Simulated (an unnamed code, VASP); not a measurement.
Two plane-wave programs on Ni

INCAR

```
SYSTEM = Ni
  PREC = Accurate
  ENCUT = 520
  EDIFF = 1E-6
  ISMEAR = -1
  SIGMA = 0.1
  LREAL = .False.
  LASPH = .True.
  NELM = 80
  ALGO = Normal
  ISIF = 2
  LWAVE = .False.
  LCHARG = .False.
  GGA = RP
  NBANDS = 11
```

KPOINTS

```
Automatic mesh
0
Gamma
  18 18 18
  0 0 0
```

Contents of POSCAR:

```
Ni
1.0
   -1.3727086404      1.3727086404      1.3727086404
    1.3727086404     -1.3727086404      1.3727086404
    1.3727086404      1.3727086404     -1.3727086404
Ni
1
Direct
    0.0000000000      0.0000000000      0.0000000000
```

Input for the unnamed code:

```yaml
crystal:
  lattice:
    - [-1.3727086404, 1.3727086404, 1.3727086404]
    - [1.3727086404, -1.3727086404, 1.3727086404]
    - [1.3727086404, 1.3727086404, -1.3727086404]
  atoms:
    - { symbol: Ni, position: [0.0, 0.0, 0.0] }
hamiltonian:
  xc: rpbe
  pseudopotentials:
    kind: paw
    paw:
      Ni: "pseudopotentials/Ni.paw"
basis:
  ecutwfc: 420
  fft_grid_basis: typed
kpoints:
  mp_grid: { grid: [18, 18, 18], shift: [0, 0, 0] }
magnetization:
  spin_polarized: false
scf:
  occupations: { method: fermi_dirac, width: 0.1 }
  lower_state_search: "off"
output:
  stress: true
```

Alike in both runs: task single point; functional RPBE; k mesh 18 × 18 × 18; occupations fermi-dirac, width 0.1 eV; no spin polarisation.

|  | VASP | unnamed code |
| --- | --- | --- |
| version | VASP 6.6.1 | unnamed code |
| potentials or method | VASP PAW PBE potentials, release 64 (Ni) | plane waves (420 eV) with PAW, scalar-relativistic |
| plane-wave cutoff (eV) | 520 | 420 |
| valence electrons in the cell | 10 | 18 |

|  | VASP | unnamed code | unnamed code less VASP |
| --- | --- | --- | --- |
| pressure (GPa) | 18.0 | 18.0 | +0.03 |

The two sets of potentials don't hold the same shells in valence.

Caveats: so large a pressure means that the cell lies far from this level's equilibrium, or that cutoff or potentials fall short (VASP); the potentials were made for another functional, which shifts forces and pressure (VASP); the run has no spin polarisation. Spin polarisation is off, so any magnetic state and its effect on volume and gap are missing.
